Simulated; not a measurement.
# NaTiO2 (R-3m): single point with PBEsol+U

Aim: the single point of NaTiO2 with PBEsol+U.

Program: an electronic-structure code. These are calculated values, not measurements. Logs are shortened: lines on timing, memory, paths and dates and some standing lists are left out, and cuts for length are marked.

### 1 The crystal as given

It takes space group R-3m (No. 166, trigonal). Conventional cell: a = 3.059 Å, b = 3.059 Å, c = 16.658 Å, α = 90.00°, β = 90.00°, γ = 120.00°. Na (site symmetry -3m) has 6 O at 2.43 Å as nearest neighbours. Around Ti (site symmetry -3m) lie 6 O at 2.09 Å. O (site symmetry 3m) is surrounded by 3 Ti at 2.09 Å.

The cell comes from a database or a generator and needn't be the stable form of this composition.

### 2 Single point, PBEsol+U

input.yaml

```yaml
crystal:
  lattice:
    - [1.52950507, 0.88306016, 5.55268706]
    - [-1.52950507, 0.88306016, 5.55268706]
    - [0.0, -1.76612033, 5.55268706]
  atoms:
    - { symbol: Na, position: [0.5, 0.5, 0.5] }
    - { symbol: Ti, position: [0.0, 0.0, 0.0] }
    - { symbol: O, position: [0.2667, 0.2667, 0.2667] }
    - { symbol: O, position: [0.7333, 0.7333, 0.7333] }
hamiltonian:
  xc: pbesol
  pseudopotentials: { kind: paw }
  hubbard: { sites: [{ species: Ti, l: d, u_eff: 4.0 }] }
kpoints:
  mp_grid: { grid: [7, 7, 7] }
scf:
  occupations: { method: gaussian, width: 0.05 }
output:
  forces: true
  stress: true
  eigenvalues: true
```

Potentials or basis: built-in PAW.

On the command line:

```bash
$ dft run input.yaml --threads 2 --pin off --max-ram 5632MiB --backend cpu --events-out ev --progress --plain --runs-dir out
```

Standard output:

```text
Warning: RAYON_NUM_THREADS=2 ignored (pool sized by the plan → 2); use --threads N
basis.fft_grid_basis auto: the FFT boxes are laid along the combinations [[1, 0, -1], [0, 1, -1], [0, 0, 1]] of the cell's own vectors, 3.059, 3.059 and 5.827 Å long. The dense box has 24×24×40 points. Along the cell's own vectors, as sized, it would have 40×40×40, 2.78 times as many. Of the 12 symmetry operations that the crystal satisfies within crystal.symmetry.tolerance (time reversal apart; of a slab, those that keep its plane) the dense box along the cell's own vectors carries 12, and the one as laid loses 8 of those. basis.fft_grid_basis: typed keeps the cell's own vectors: state it where this run's energies or levels are differenced outside the engine with another run's, or held beside a run that keeps those vectors.
Na: projections on atomic orbitals take those of the free atom [He] 2s2 2p6 3s1, of charge +0.00 (hamiltonian.pseudopotentials.projection_atoms); the dataset's partial waves leave at most 1.8e-8 of an orbital's norm unspanned inside its sphere
Ti: projections on atomic orbitals take those of the free atom [Ne] 3s2 3p6 3d2 4s2, of charge +0.00 (hamiltonian.pseudopotentials.projection_atoms); the dataset's partial waves leave at most 4.1e-7 of an orbital's norm unspanned inside its sphere
O: projections on atomic orbitals take those of the free atom [He] 2s2 2p4, of charge +0.00 (hamiltonian.pseudopotentials.projection_atoms); the dataset's partial waves leave at most 1.9e-8 of an orbital's norm unspanned inside its sphere
Engine: dft, x86_64-unknown-linux-gnu
Pseudopotentials: kind: paw
Pseudopotential: Na, paw, valence charge 9, recommended cutoff 420 eV (normal), Na.paw
Pseudopotential: Ti, paw, valence charge 12, recommended cutoff 420 eV (normal), Ti.paw
Pseudopotential: O, paw, valence charge 6, recommended cutoff 420 eV (normal), O.paw
Functional definition: PBEsol
  exchange = pbesol_x
  correlation = pbesol_c
Crystal: 4 atoms, lattice volume = 44.998 Å³
Basis set: ecut = 420 eV, 865 PW (Γ), FFT grids on a1−a3, a2−a3, a3, exchange–correlation on 48×48×80 points (8 copies of the dense FFT grid, shifted against one another)
Bands: 21, of which v1, the nominal top of the filled ones, is band 17 counted from 1 (16 counted from 0)
Symmetry: 12 space group operations
Space group: R-3m (ITA 166), of the structure as read, at distance tolerance 3.6e-5 Å
k-points: 44 of 343
Non-local potential: Na, projectors of the file, l = 0: 3, l = 1: 2, l = 2: 1
Non-local potential: Ti, projectors of the file, l = 0: 3, l = 1: 2, l = 2: 3, l = 3: 1
Non-local potential: O, projectors of the file, l = 0: 2, l = 1: 2, l = 2: 1
PAW form: soft (Blöchl's): semilocal exchange-correlation on the pseudo side does not see the compensation charge
PAW frozen core: Na, regenerated for the run's functional, and the local potential with it (the file was generated under x = pbe(κ = 0.804, μ = 0.2195149727645171), c = pbe(β = 0.06672455060314922))
PAW frozen core: Ti, regenerated for the run's functional, and the local potential with it (the file was generated under x = pbe(κ = 0.804, μ = 0.2195149727645171), c = pbe(β = 0.06672455060314922))
PAW frozen core: O, regenerated for the run's functional, and the local potential with it (the file was generated under x = pbe(κ = 0.804, μ = 0.2195149727645171), c = pbe(β = 0.06672455060314922))
PAW one-centre angular grid: Na, 110 points (default); XC on 64 Gauss nodes
PAW one-centre angular grid: Ti, 590 points (default); XC on 64 Gauss nodes
PAW one-centre angular grid: O, 110 points (default); XC on 64 Gauss nodes
Initial density: superposition of atomic densities (chi_scale 0.1, normalization cell, long waves of neutral atoms under a Hubbard term (reshape's long-wave potential 0.16 eV rms, cloud 2.32 Å wide))
Initial wavefunctions: pseudopotential atomic-orbital guess
Functional: x = pbesol(κ = 0.804, μ = 0.12345679012345678), c = pbesol(β = 0.046)
SCF iter   1: F=—  HF=-5072.909236 eV  |F-HF|=—  |Δ(HF+E_count)|=         —  Δρ=6.83e-2  dr2=1.24e0  ethr=3.10e-3  ⟨swp⟩=5.3  Hψ=3605  notcnv=0
preconditioner: auto → none  [insulator: Δε(μ)=0.074 eV  Ē_g=10.333 eV  σ=0.050 eV  W_gap=0.67  n_scr=16 (ndim 8)  ℏωp=22.8 eV  f_vac=0.000  D(μ)=2.11/eV (n_scr^D=22)  ε∞_Penn≈5.9]
SCF iter   2: F=—  HF=-5072.602816 eV  |F-HF|=—  |Δ(HF+E_count)|=   3.06e-1  Δρ=2.26e-2  dr2=2.20e-1  ethr=3.10e-3  ⟨swp⟩=2.0  Hψ=2150  notcnv=0  defer=6
SCF iter   3: F=—  HF=-5072.631480 eV  |F-HF|=—  |Δ(HF+E_count)|=   2.87e-2  Δρ=2.17e-2  dr2=1.52e-1  ethr=6.67e-4  ⟨swp⟩=2.0  Hψ=1484  notcnv=0  defer=6
SCF iter   4: F=—  HF=-5072.622278 eV  |F-HF|=—  |Δ(HF+E_count)|=   9.20e-3  Δρ=7.49e-3  dr2=3.32e-2  ethr=4.60e-4  ⟨swp⟩=2.2  Hψ=1521  notcnv=0  defer=6
SCF iter   5: F=—  HF=-5072.619415 eV  |F-HF|=—  |Δ(HF+E_count)|=   2.86e-3  Δρ=2.07e-3  dr2=1.40e-3  ethr=1.01e-4  ⟨swp⟩=2.3  Hψ=1434  notcnv=0  defer=6
SCF iter   6: F=—  HF=-5072.620791 eV  |F-HF|=—  |Δ(HF+E_count)|=   1.38e-3  Δρ=1.12e-3  dr2=1.92e-4  ethr=4.24e-6  ⟨swp⟩=2.0  Hψ=1255  notcnv=0  defer=6
SCF iter   7: F=—  HF=-5072.622704 eV  |F-HF|=—  |Δ(HF+E_count)|=   1.91e-3  Δρ=5.67e-4  dr2=9.48e-5  ethr=5.81e-7  ⟨swp⟩=2.0  Hψ=1650  notcnv=0  defer=6
SCF iter   8: F=—  HF=-5072.623082 eV  |F-HF|=—  |Δ(HF+E_count)|=   3.79e-4  Δρ=2.00e-4  dr2=2.36e-5  ethr=2.87e-7  ⟨swp⟩=2.0  Hψ=1699  notcnv=0  defer=6
SCF iter   9: F=—  HF=-5072.623074 eV  |F-HF|=—  |Δ(HF+E_count)|=   8.94e-6  Δρ=4.94e-5  dr2=1.39e-6  ethr=7.14e-8  ⟨swp⟩=2.0  Hψ=1675  notcnv=0  defer=6
SCF iter  10: F=-5072.623074 eV  HF=-5072.623074 eV  |F-HF|=4.26e-9  |Δ(HF+E_count)|=  2.86e-10  Δρ=6.91e-6  dr2=1.21e-8  ethr=3.03e-10  ⟨swp⟩=3.6  Hψ=4018  notcnv=0
SCF 1 converged in 10 iterations: F = -5072.623074 eV  dr2 = 1.21e-8
SCF converged after 10 iterations
Free energy (F): -5072.623074 eV
Harris-Foulkes:  -5072.623074 eV  (|F-HF|=4.26e-9)
Internal energy: -5072.620195 eV  (E = F + TS)
E sigma→0 (E₀):  -5072.621635 eV
Entropy (-TS):   -0.002878 eV (-0.720 meV/atom)
Fermi energy:    11.425825 eV
--- Per-component energies (eV) ---
  E_band       = -358.946898
  E_kinetic    = 742.509593
  E_local      = -2619.183080  (includes V_loc(G=0)·N_el)
  E_nonlocal   = 219.137486
  E_hartree    = 967.048180
  E_xc         = -282.494125
  E_vxc        = -360.447682  (∫ρ·V_xc dr)
  E_hubbard    = 3.598219  (on-site DFT+U / exact-exchange correction)
  E_vhub       = 2.390902  (the Hubbard potential's part of the band-sum identity)
  E_paw        = -1578.594904  (= ΣΔE_a)
  E_vpaw       = -277.456445  (= ΣTr[D̂ρ^β])
  E_aug_tail   = 0.004820  (compensation charges beyond the density's cutoff)
  E_ewald      = -2524.911037
  E_core_change = 0.264654  (= ΣΔE_core)
  E_smearing   = -0.002878  (= −TS)
  E_closure    = 0.000000  (closes the sum)
  Σ components = -5072.623074   (vs F -5072.623074, Δ=0.00e0)
--- Forces (eV/Å), atoms counted from 1 ---
  atom   1  Na    -0.00000000     0.00000000    -0.00000000
  atom   2  Ti    -0.00000000     0.00000000    -0.00000000
  atom   3  O     -0.00000000     0.00000000    -0.19768295
  atom   4  O      0.00000000    -0.00000000     0.19768295
  max |Σ_I F_I| component: 5.55e-17 eV/Å
--- Stress (GPa, compression-positive) ---
       -6.999036       0.000000       0.000000
        0.000000      -6.999036      -0.000000
        0.000000      -0.000000      -4.510258
  P = ⅓ Tr σ = -6.1694 GPa (-61.694 kbar)
--- Band table (eV; the first three rows and the last of 44) ---
  k-point 0: bands = ["-47.7630", "-41.4200", "-24.0230", "-24.0230", "-23.9551", "-13.5374", "-13.4466", "-13.4466", "-9.2181", "-7.9561", "3.6095", "5.4178", "5.4178", "6.9163", "7.4042", "7.4042", "11.7831", "11.7831", "11.9814", "12.4203", "14.4088"]
  k-point 1: bands = ["-47.7541", "-41.4164", "-24.1046", "-24.0391", "-23.9349", "-13.5232", "-13.4898", "-13.4548", "-9.0139", "-7.9882", "3.9151", "5.0414", "5.5084", "6.5172", "7.1490", "7.1605", "11.6798", "12.0587", "12.0985", "13.0881", "14.1683"]
  k-point 2: bands = ["-47.7317", "-41.4085", "-24.2845", "-24.0754", "-23.8903", "-13.5838", "-13.4909", "-13.4734", "-8.5629", "-8.0485", "4.4061", "4.8251", "5.1596", "5.6634", "6.7550", "6.9966", "11.3463", "12.4307", "12.5460", "13.4949", "14.4997"]
  k-point 43: bands = ["-47.7543", "-41.4167", "-24.1046", "-24.0391", "-23.9347", "-13.5345", "-13.4890", "-13.4548", "-8.8877", "-8.1218", "4.4730", "4.7204", "5.5316", "6.5589", "6.6103", "7.1226", "11.6274", "12.0617", "12.1728", "13.3272", "14.4391"]
Occupation matrices written to <dir>
```

Run time: 4 s. Hardware: 2 threads of Intel Xeon at 2.70GHz, shared host; peak memory 0.41 GiB.

Results:

| Quantity | Value |
| --- | --- |
| Free energy | -5072.6231 eV |
| Pressure | -6.2 GPa |
| Largest force | 0.198 eV/Å |
| Band gap on the k mesh | none (metal or under the smearing width) |

Forces on the atoms (eV/Å):
```
Na   0.000  0.000  0.000
Ti   0.000  0.000  0.000
O    0.000  0.000 -0.198
O    0.000  0.000  0.198
```

Stress tensor (GPa, compression positive):
```
-7.00  0.00  0.00
 0.00 -7.00  0.00
 0.00  0.00 -4.51
```

Eigenvalues of the final occupation matrices:
| site | spin | trace | eigenvalues |
| --- | --- | --- | --- |
| site 1 | 1 | 1.20 | 0.20 0.20 0.23 0.23 0.34 |

Caveat: the pressure holds a Pulay correction of +0.6 GPa for the finite cutoff; an odd number of electrons without spin polarisation forces a metal; a magnetic or distorted state may lie lower; U without spin polarisation on a metal has little footing; the PAW data sets come from PBE, with cores solved anew for the run's functional, which leaves a small shift of forces and pressure.
